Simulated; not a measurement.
Single point with PBE, no spin polarisation. Cutoff 420 eV, PAW datasets, 6×6×6 Γ-centred k mesh, fermi-dirac filling (width 0.0336 eV).

Computed maps in the lattice plane spanned by a (left to right, 6.46 Å, 20 points from zero) and b (bottom to top, 7.64 Å, 23 points from zero), 90° apart, at height 0.000 along c. The fields are smooth PAW ones with compensation charges, not the true ones near nuclei.

Valence density. Digits on a logarithmic scale: 0 up to 0.03 e/Å³, each further digit a factor of 1.6, 9 from 1.3 e/Å³ up:
```
44699999644469999964
44569996544456999654
44455655444445565544
44444444444444444444
44332223344433222334
43321112334332111233
32210001223221000122
11100000111110000011
00000000000000000000
00000000000000000000
00000000000000000000
00000000000000000000
00000000000000000000
00000000000000000000
11100000111110000011
32210001223221000122
43321112334332111233
44332223344433222334
44444444444444444444
44455655444445565544
44569996544456999654
44699999644469999964
44699999644469999964
```

Problem. The cell is Cs₂CoS₂. Which atoms lie within 0.2 Å of this plane, and where (fractions of a and b)?

Solution. Co at (0.25, 0.00), Co at (0.75, 0.00). The whole cell:
```yaml
crystal:
  lattice:
    - [0.00000, 0.00000, 6.45643]
    - [7.63921, 0.00000, 0.00000]
    - [3.81960, 6.93609, -3.22822]
  atoms:
    - { symbol: Co, position: [0.25000, 0.00000, 0.00000] }
    - { symbol: Co, position: [0.75000, 0.00000, 0.00000] }
    - { symbol: S, position: [0.90470, 0.27320, 0.80940] }
    - { symbol: S, position: [0.09530, 0.72680, 0.19060] }
    - { symbol: S, position: [0.59530, 0.08260, 0.19060] }
    - { symbol: S, position: [0.40470, 0.91740, 0.80940] }
    - { symbol: Cs, position: [0.15040, 0.19240, 0.30080] }
    - { symbol: Cs, position: [0.84960, 0.80760, 0.69920] }
    - { symbol: Cs, position: [0.34960, 0.49320, 0.69920] }
    - { symbol: Cs, position: [0.65040, 0.50680, 0.30080] }
```

Origin: a known structure type with other elements, at an estimated volume, so it need not be a known compound. Caveats: no spin polarisation, so a magnetic state may lie lower; atoms or cell far from equilibrium.

Timing: the run behind this (10 atoms in its input) took 3.4 min on one thread (processor not recorded). The program was a development build.
